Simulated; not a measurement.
# Two states of EuCl₂

```yaml
crystal:
  lattice:
    - [0.00000, 3.37984, 3.37984]
    - [3.37984, 0.00000, 3.37984]
    - [3.37984, 3.37984, 0.00000]
  atoms:
    - { symbol: Eu, position: [0.00000, 0.00000, 0.00000] }
    - { symbol: Cl, position: [0.25000, 0.25000, 0.25000] }
    - { symbol: Cl, position: [0.75000, 0.75000, 0.75000] }
```

The numbers come from plane-wave PAW DFT: PBE, 420 eV, 5×5×5 Γ-centred k points, gaussian occupations (width 0.0886 eV). Nothing was relaxed.

State A: Eu1 up (collinear spin). State B: no moments (no spin polarisation).

Which state is lower, and how do they differ?

State A is lower by 2497.8 meV an atom at zero smearing; in free energy at this smearing B lies +2483.7 meV an atom from A.

```
state  free energy (meV/atom)  largest moment in a small sphere (μB)  net moment (μB/cell)  gap on mesh (eV)  pressure (GPa)  largest force (eV/Å)
    A                     0.0                                   6.85                  7.00              1.01             4.3                  0.00
    B                  2483.7                                   0.00                  0.00             metal             2.2                  0.00
```

Origin: a known structure type with other elements, at an estimated volume, so it need not be a known compound. Caveats: an odd or shifted mesh can miss the band edges, so this level's true gap may be smaller; f shells without a U or exact exchange are poorly placed; open f shell without moments; odd electron count without spin polarisation, so a magnetic state may lie lower; the k mesh is coarse if the cell is a metal.

Of two timed runs behind this (inputs of 3 atoms), the shorter took 15 s of wall time and the longer 29 s, on one thread (processor not recorded). The program was a development build.
